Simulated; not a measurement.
input.yaml

```yaml
crystal:
  lattice:
    - [5.4591756337, 0.0, 0.0]
    - [-2.7295878168, 4.7277847825, 0.0]
    - [0.0, 0.0, 17.9173146905]
  atoms:
    - { symbol: Cs, position: [1.0, 0.0, 1.0] }
    - { symbol: Cs, position: [1.0, 0.0, 0.5] }
    - { symbol: Cs, position: [0.3333333333, 0.6666666667, 0.25] }
    - { symbol: Cs, position: [0.6666666667, 0.3333333333, 0.75] }
hamiltonian:
  xc: rpbe
  pseudopotentials:
    kind: paw
    paw:
      Cs: "pseudopotentials/Cs.paw"
basis:
  ecutwfc: 420
  fft_grid_basis: typed
kpoints:
  mp_grid: { grid: [7, 7, 2], shift: [0, 0, 0] }
magnetization:
  spin_polarized: false
scf:
  occupations: { method: fermi_dirac, width: 0.1 }
  lower_state_search: "off"
output:
  stress: true
```

Output

```
Engine: dft, x86_64-unknown-linux-gnu
Pseudopotentials: kind: paw
Pseudopotential: Cs, paw, valence charge 9, recommended cutoff 420 eV (normal) 
Functional definition: RPBE
  parameter kappa = 0.804
  parameter beta = 0.06672455060314922
  exchange = rpbe_x(kappa = kappa, mu = beta*pi^2/3)
  correlation = pbe_c(beta = beta)
Crystal: 4 atoms, lattice volume = 462.442 Å³
Basis set: ecut = 420 eV, 8981 PW (Γ)
Bands: 22, of which v1, the nominal top of the filled ones, is band 18 counted from 1 (17 counted from 0)
Symmetry: 24 space group operations
Space group: P63/mmc (ITA 194), of the structure as read, at distance tolerance 7.7e-5 Å
k-points: 16 of 98
Non-local potential: Cs, projectors of the file, l = 0: 3, l = 1: 2, l = 2: 2, l = 3: 2
PAW form: soft (Blöchl's): semilocal exchange-correlation on the pseudo side does not see the compensation charge
PAW frozen core: Cs, regenerated for the run's functional, and the local potential with it (the file was generated under x = pbe(κ = 0.804, μ = 0.2195149727645171), c = pbe(β = 0.06672455060314922))
PAW one-centre angular grid: Cs, 194 points (default); XC on 64 Gauss nodes
Initial density: superposition of atomic densities (neutral atoms: chi_scale 0, normalization atom), corrected by the library's trained network
Initial wavefunctions: pseudopotential atomic-orbital guess
Functional: x = rpbe, c = pbe(β = 0.06672455060314922)
SCF iter   1: F=—  HF=-22721.727991 eV  |F-HF|=—  |Δ(HF+E_count)|=         —  Δρ=8.63e-4  dr2=2.94e-3  ethr=1.77e-3  ⟨swp⟩=6.6  Hψ=1717  notcnv=0
SCF iter   2: F=—  HF=-22721.730692 eV  |F-HF|=—  |Δ(HF+E_count)|=   2.70e-3  Δρ=5.01e-4  dr2=1.32e-3  ethr=8.18e-6  ⟨swp⟩=2.6  Hψ=823  notcnv=0
SCF iter   3: F=—  HF=-22721.732331 eV  |F-HF|=—  |Δ(HF+E_count)|=   1.64e-3  Δρ=1.11e-4  dr2=2.27e-4  ethr=3.66e-6  ⟨swp⟩=2.9  Hψ=679  notcnv=0
SCF iter   4: F=—  HF=-22721.732435 eV  |F-HF|=—  |Δ(HF+E_count)|=   1.04e-4  Δρ=6.14e-5  dr2=6.20e-5  ethr=6.31e-7  ⟨swp⟩=1.8  Hψ=391  notcnv=0
SCF iter   5: F=—  HF=-22721.732513 eV  |F-HF|=—  |Δ(HF+E_count)|=   7.83e-5  Δρ=1.91e-5  dr2=6.62e-6  ethr=1.72e-7  ⟨swp⟩=2.2  Hψ=456  notcnv=0
SCF iter   6: F=—  HF=-22721.732515 eV  |F-HF|=—  |Δ(HF+E_count)|=   2.36e-6  Δρ=8.69e-6  dr2=9.06e-7  ethr=1.84e-8  ⟨swp⟩=2.8  Hψ=686  notcnv=0
SCF iter   7: F=—  HF=-22721.732516 eV  |F-HF|=—  |Δ(HF+E_count)|=   5.45e-7  Δρ=3.35e-6  dr2=2.30e-7  ethr=2.52e-9  ⟨swp⟩=2.8  Hψ=661  notcnv=0
SCF iter   8: F=-22721.732516 eV  HF=-22721.732516 eV  |F-HF|=6.18e-9  |Δ(HF+E_count)|=   6.77e-8  Δρ=1.13e-6  dr2=3.01e-8  ethr=2.78e-10  ⟨swp⟩=5.0  Hψ=1375  notcnv=0
SCF 1 converged in 8 iterations: F = -22721.732516 eV  dr2 = 3.01e-8
SCF converged after 8 iterations
Free energy (F): -22721.732516 eV
Harris-Foulkes:  -22721.732516 eV  (|F-HF|=6.18e-9)
Internal energy: -22721.575368 eV  (E = F + TS)
E sigma→0 (E₀):  -22721.653942 eV
Entropy (-TS):   -0.157148 eV (-39.287 meV/atom)
Fermi energy:    2.347182 eV
--- Per-component energies (eV) ---
  E_band       = -366.515542
  E_kinetic    = 564.057040
  E_local      = -1578.356611  (includes V_loc(G=0)·N_el)
  E_nonlocal   = 118.714500
  E_hartree    = 554.311818
  E_xc         = -694.257177
  E_vxc        = -498.757372  (∫ρ·V_xc dr)
  E_paw        = -20302.806156  (= ΣΔE_a)
  E_vpaw       = -80.797750  (= ΣTr[D̂ρ^β])
  E_aug_tail   = -0.000006  (compensation charges beyond the density's cutoff)
  E_ewald      = -1383.027982
  E_core_change = -0.210795  (= ΣΔE_core)
  E_smearing   = -0.157148  (= −TS)
  E_closure    = 0.000000  (closes the sum)
  Σ components = -22721.732516   (vs F -22721.732516, Δ=0.00e0)
--- Stress (GPa, compression-positive) ---
        0.271166      -0.000000       0.000000
        0.000000       0.271166       0.000000
        0.000000       0.000000       0.275363
  P = ⅓ Tr σ = 0.2726 GPa (2.726 kbar)
```

Run time: the RPBE equation of state behind this (4 atoms in its input) took 3.1 s on 2 threads of Intel Xeon 6975P-C (Granite Rapids). The host was shared, so the time is rough. The program was a development build.
